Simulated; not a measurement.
One structure, 3 elements: Ca3O, Sr3O, Ba3O

Plane-wave DFT with scalar-relativistic PAW potentials, cutoff 420 eV, Γ-centred meshes chosen by cell and gap, Gaussian smearing with energies taken to zero width. Every cell was relaxed (cell and atoms) in a run of its own, within the symmetry of its start. Functional: PBE.

All members share space group Fm-3m and the same sites; only the element on one set of sites changes (Ca, Sr, Ba). Members needn't be the stable form of their composition. Energies over the elements, where given, are against the elements' standard states in the same functional (H₂, N₂, O₂ and halogens uncorrected, Hg as a solid). The first member:

Space group Fm-3m (No. 225). a = 7.836 Å, b = 7.836 Å, c = 7.836 Å, α = 90.00°, β = 90.00°, γ = 90.00°
```
atom site symmetry x y z
  Ca    4b m-3m  0.5000  0.0000  0.0000
  Ca    8c      -43m  0.2500  0.7500  0.7500
   O    4a m-3m  0.0000  0.0000  0.0000
```

Q: How do size, gap and binding change down the group?

A:
| compound | V (Å³/atom) | a (Å) | energy over elements (eV/atom) |
| --- | --- | --- | --- |
| Ca3O | 30.07 | 7.836 | 0.195 |
| Sr3O | 38.52 | 8.510 | 0.272 |
| Ba3O | 32.32 | 8.027 | 0.234 |

Over the series the volume has no steady trend down the group (least for Ca); all are metallic on the mesh; none is bound against its elements in this structure, and Ca comes closest.

Spin-orbit coupling is left out, which matters for the bands of heavy elements. Spin polarisation was left out, and a magnetic state may lie lower.

Run times: 7 timed runs behind this took 2.9 to 39 s of wall time each (median 9.4 s), on one thread of Arm Neoverse V2 or Intel Xeon 6975P-C (Granite Rapids), where recorded. Some hosts were shared with other jobs. The program was a development build.
